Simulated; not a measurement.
LuSe, relaxed from a PbO-type start to space group Pm-3m (read at 0.02 Å)

Method: PBE, scalar-relativistic; no spin polarisation; PAW, 420 eV, 8×8×10 k-mesh, Gaussian smearing of 0.05 eV; PAW files: the program's generated set soft_2.

```yaml
crystal:
  lattice:
    - [4.93437, 0.00000, 0.00000]
    - [0.00000, 4.93437, 0.00000]
    - [0.00000, 0.00000, 3.48808]
  atoms:
    - { symbol: Lu, position: [0.50000, 0.00000, 0.49998] }
    - { symbol: Lu, position: [0.00000, 0.50000, 0.50002] }
    - { symbol: Se, position: [0.00000, 0.00000, 0.00000] }
    - { symbol: Se, position: [0.50000, 0.50000, 0.00000] }
```

The start was a prototype's sites filled with these elements. The Crystallography Open Database lists the compound in space group Fm-3m (rock salt), so this is a trial structure.

The run above is the reference. The same cell was run again with other input settings; several of them aren't fit for production, so the rows show the settings' effect and aren't properties of the material.

```tsv
keys changed	outcome	ΔE (meV/atom)	P (GPa)	gap on the mesh (eV)	cell moment (μB)	largest force component (eV/Å)	SCF iterations	rough core-seconds	new warnings
none (reference)	converged	0.0	0.0	metal	–	0.000	–	–	–
kpoints.mp_grid.grid: [8, 8, 10] → [5, 5, 7]; scf.mixing.preconditioner: "kerker"	converged	-3.9	0.1	metal	–	0.000	8	11	–
scf.occupations.width: 0.05 → null; scf.occupations.method: "gaussian" → "tetrahedron"; basis.ecutwfc: 420 → "800 eV"	converged	-4.2	0.0	metal	–	0.000	8	70	band table not solved further; tetrahedron derivatives may miss energy slope
scf.mixing.algorithm: "msr1"; scf.mixing.beta: 0.05; hamiltonian.xc: "pbe" → "revpbe"; kpoints.mp_grid.shift: [0.5, 0.5, 0.5]	converged	–	1.8	metal	–	0.000	9	17	–
basis.xc_grid: 4	converged	0.0	0.0	metal	–	0.000	8	25	–
scf.algorithm: "density_mixing"	converged	0.0	0.0	metal	–	0.000	8	25	–
```

These changes also left energy (to 0.1 meV/atom), pressure, gap, moment and forces as in the reference: scf.occupations.method: "gaussian" → "methfessel_paxton"; scf.algorithm: "direct_min".

ΔE is the energy with the smearing extrapolated to zero. It is left out where the change alters the Hamiltonian or the spin treatment. The varied runs start from atomic densities (corrected by the program's trained start where that serves), with the default search for lower states unless a row changes it.

(1) What happens with these changes: basis.ecutrho_ratio: 4 → 6; scf.occupations.method: "gaussian" → "methfessel_paxton"; scf.occupations.width: 0.05 → 0.3?

Answer:

(1) outcome converged, ΔE (meV/atom) -2.4, P (GPa) 0.0, gap on the mesh (eV) metal, largest force component (eV/Å) 0.000, SCF iterations 8, rough core-seconds 40.

Changing scf.algorithm only steers the path to self-consistency, so the energy stays within 0.5 meV/atom.

2 further runs (cut off, refused for memory, with changed atoms or starts, or in doubt) are left out.

Of the reference: These numbers lack spin–orbit coupling.

Hardware for the timed runs behind this: 2 threads of Arm Neoverse V1. The hosts were shared with other jobs. The program was a development build.
